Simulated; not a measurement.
Input

```yaml
crystal:
  lattice:
    - [2.6187264646, 0.0, 0.0]
    - [-1.3093632323, 2.2678836439, 0.0]
    - [0.0, 0.0, 4.8388970683]
  atoms:
    - { symbol: Zn, position: [0.3333333333, 0.6666666667, 0.25] }
    - { symbol: Zn, position: [0.6666666667, 0.3333333333, 0.75] }
hamiltonian:
  xc: r2scan
  pseudopotentials:
    kind: paw
    paw:
      Zn: "pseudopotentials/Zn.paw"
basis:
  ecutwfc: 500
  fft_grid_basis: typed
kpoints:
  mp_grid: { grid: [15, 15, 7], shift: [0, 0, 0] }
magnetization:
  spin_polarized: false
scf:
  occupations: { method: fermi_dirac, width: 0.1 }
  lower_state_search: "off"
output:
  stress: true
```

Output

```
Engine: dft, aarch64-unknown-linux-gnu
Pseudopotentials: kind: paw
Pseudopotential: Zn, paw, valence charge 12, recommended cutoff 500 eV (meta_gga) 
Functional definition: r2SCAN
  parameter k0 = 0.174
  parameter k1 = 0.065
  parameter a1 = 4.9479
  exchange = r2scan_x(k0 = k0, k1 = k1, a1 = a1)
  correlation = r2scan_c
Crystal: 2 atoms, lattice volume = 28.738 Å³
Basis set: ecut = 500 eV, 737 PW (Γ), exchange–correlation on 80×80×144 points (64 copies of the dense FFT grid, shifted against one another)
Bands: 16, of which v1, the nominal top of the filled ones, is band 12 counted from 1 (11 counted from 0)
Symmetry: 24 space group operations
Space group: P63/mmc (ITA 194), of the structure as read, at distance tolerance 3.1e-5 Å
k-points: 108 of 1575
Non-local potential: Zn, projectors of the file, l = 0: 2, l = 1: 2, l = 2: 3, l = 3: 1
PAW form: soft (Blöchl's): semilocal exchange-correlation on the pseudo side does not see the compensation charge
PAW frozen core: Zn, regenerated for the run's functional (the file was generated under x = pbe(κ = 0.804, μ = 0.2195149727645171), c = pbe(β = 0.06672455060314922))
PAW one-centre angular grid: Zn, 590 points (default); XC on 261 of its mesh's 2673 points in the sphere
Initial density: superposition of atomic densities (neutral atoms: chi_scale 0, normalization atom), corrected by the library's trained network
Initial wavefunctions: pseudopotential atomic-orbital guess
Functional: x = r2scan, c = r2scan; τ floored in thin density (d = 2e-4 eV/Å³)
SCF iter   1: F=-6651.288317 eV  HF=-6651.362629 eV  |F-HF|=7.43e-2  |Δ(HF+E_count)|=         —  Δρ=2.28e-2  dr2=7.30e-2  dr2_τ=2.47e-3  ethr=1.77e-3  ⟨swp⟩=5.0  Hψ=9340  notcnv=0
SCF iter   2: F=-6651.343287 eV  HF=-6651.350918 eV  |F-HF|=7.63e-3  |Δ(HF+E_count)|=   1.17e-2  Δρ=1.35e-3  dr2=2.49e-4  dr2_τ=3.33e-4  ethr=3.04e-4  ⟨swp⟩=2.1  Hψ=4741  notcnv=0
SCF iter   3: F=-6651.347296 eV  HF=-6651.347891 eV  |F-HF|=5.94e-4  |Δ(HF+E_count)|=   3.03e-3  Δρ=2.76e-3  dr2=1.12e-3  dr2_τ=3.08e-6  ethr=1.04e-6  ⟨swp⟩=3.4  Hψ=4513  notcnv=0
SCF iter   4: F=-6651.347484 eV  HF=-6651.347475 eV  |F-HF|=9.19e-6  |Δ(HF+E_count)|=   4.16e-4  Δρ=2.08e-4  dr2=4.32e-6  dr2_τ=1.81e-7  ethr=1.04e-6  ⟨swp⟩=2.0  Hψ=3465  notcnv=0
SCF iter   5: F=-6651.347491 eV  HF=-6651.347490 eV  |F-HF|=1.01e-6  |Δ(HF+E_count)|=   1.53e-5  Δρ=5.27e-5  dr2=4.38e-7  dr2_τ=4.07e-9  ethr=1.80e-8  ⟨swp⟩=2.0  Hψ=3062  notcnv=0
SCF iter   6: F=-6651.347491 eV  HF=-6651.347491 eV  |F-HF|=2.71e-9  |Δ(HF+E_count)|=   1.18e-6  Δρ=1.86e-5  dr2=5.03e-8  dr2_τ=1.95e-10  ethr=4.17e-10  ⟨swp⟩=5.0  Hψ=7255  notcnv=0
SCF 1 converged in 6 iterations: F = -6651.347491 eV  dr2 = 5.03e-8
SCF converged after 6 iterations
Free energy (F): -6651.347491 eV
Harris-Foulkes:  -6651.347491 eV  (|F-HF|=2.71e-9)
Internal energy: -6651.336318 eV  (E = F + TS)
E sigma→0 (E₀):  -6651.341904 eV
Entropy (-TS):   -0.011173 eV (-5.587 meV/atom)
Fermi energy:    11.857875 eV
--- Per-component energies (eV) ---
  E_band       = 104.679521
  E_kinetic    = 261.681596
  E_local      = -3007.940085  (includes V_loc(G=0)·N_el)
  E_nonlocal   = 1226.775331
  E_hartree    = 1267.209078
  E_xc         = -249.691750
  E_vxc        = -110.328888  (∫ρ·V_xc dr)
  E_paw        = -3691.584161  (= ΣΔE_a)
  E_vpaw       = -806.350540  (= ΣTr[D̂ρ^β])
  E_aug_tail   = -0.000092  (compensation charges beyond the density's cutoff)
  E_vtau       = 6.437474  (kinetic-family band-sum trace: ∫τ·v_τ [+ j·A + Jᵃ·Aᵃ] dr)
  E_ewald      = -2457.420996
  E_core_change = -0.365237  (= ΣΔE_core)
  E_smearing   = -0.011173  (= −TS)
  E_closure    = -0.000000  (closes the sum)
  Σ components = -6651.347491   (vs F -6651.347491, Δ=0.00e0)
--- Stress (GPa, compression-positive) ---
       -1.122167      -0.000000       0.000000
       -0.000000      -1.122167       0.000000
        0.000000       0.000000       2.370489
  P = ⅓ Tr σ = 0.0421 GPa (0.421 kbar)
```

Launched by

```sh
dft run input.yaml --threads 2 --pin off --max-ram 5120MiB --backend cpu --events-out ev --progress --plain --runs-dir out
```

On 2 threads of Arm Neoverse V2 (shared host) this took about 2.9 s of wall time and 5.5 s of CPU time, with 0.39 GiB at the peak.
